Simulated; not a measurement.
Method: DFT PBE, scalar-relativistic, plane waves, PAW. Cutoff 420 eV, Γ-centred meshes of about 0.25 Å⁻¹ or finer for metals and 0.3 Å⁻¹ for insulators (2π included), Gaussian smearing. No spin polarisation.

Temperature and zero-point effects are left out.

Compare these two cells of Be₄ZnSe, each relaxed at this level.

A.

Space group P-6m2 (No. 187). a = 3.790 Å, b = 3.790 Å, c = 6.564 Å, α = 90.00°, β = 90.00°, γ = 120.00°
| atom | site | symmetry | x | y | z |
| --- | --- | --- | --- | --- | --- |
| Be | 2i | 3m. | 0.6667 | 0.3333 | 0.1904 |
| Be | 1d | -6m2 | 0.3333 | 0.6667 | 0.5000 |
| Be | 1f | -6m2 | 0.6667 | 0.3333 | 0.5000 |
| Zn | 1b | -6m2 | 0.0000 | 0.0000 | 0.5000 |
| Se | 1a | -6m2 | 0.0000 | 0.0000 | 0.0000 |

B.

Space group P3m1 (No. 156). a = 4.224 Å, b = 4.224 Å, c = 5.650 Å, α = 90.00°, β = 90.00°, γ = 120.00°
```
atom  site  symmetry       x       y       z
  Be    3d       .m. 0.5003  0.4997  0.0080
  Be    1a       3m. 0.0000  0.0000  0.9952
  Zn    1a       3m. 0.0000  0.0000  0.5873
  Se    1c       3m. 0.6667  0.3333  0.4018
```

Problem. Which form is favoured at zero pressure, and by what margin per atom?

Solution. B is lower, by 8 meV/atom. A has space group P-6m2 (No. 187), 13.6 Å³/atom and no gap on its mesh; B has space group P3m1 (No. 156), 14.5 Å³/atom and no gap. The lower one is the more open, so pressure narrows the difference. Even the lower one lies +0.26 eV/atom against the reference forms of the elements (uncorrected), so neither is stable at this level. In A, Be on a site of symmetry 3m is surrounded by 1 Be at 2.03 Å, 1 Be at 2.50 Å and 3 Se at 2.52 Å; Zn has 6 Be at 2.19 Å; around Se lie 6 Be at 2.52 Å; 2 more sites not described. In B, around Be on a site of symmetry m lie 6 Be at 2.11–2.12 Å and 1 Se at 2.54 Å; around Zn lie 1 Be at 2.31 Å and 3 Se at 2.65 Å; around Se lie 3 Be at 2.54 Å and 3 Zn at 2.65 Å; 1 more site not described. Both come from trial cells of a structure search, whose lowest cell (Cm, 13.2 Å³/atom) lies 219 meV/atom below the lower of the two.

The k mesh leaves some 4 meV/atom of noise in the energy of each metallic cell. Cells relaxed within their symmetry can be saddle points. Some structure types and database cells were kept out of the candidates from the start, so a known form may be missing.

Timing: 3 of the runs behind this (PBE cell relaxation; inputs of 6 atoms) took 2.1 to 5.3 min of wall time each, on one thread of Intel Xeon at 2.5 GHz (Skylake/Cascade Lake). Launch command: `dft run input.yaml --threads 1 --pin off --max-ram 2560MiB --backend cpu --events-out ev --progress --plain --runs-dir out`. The hosts were shared, so the times are rough. The program was a development build.
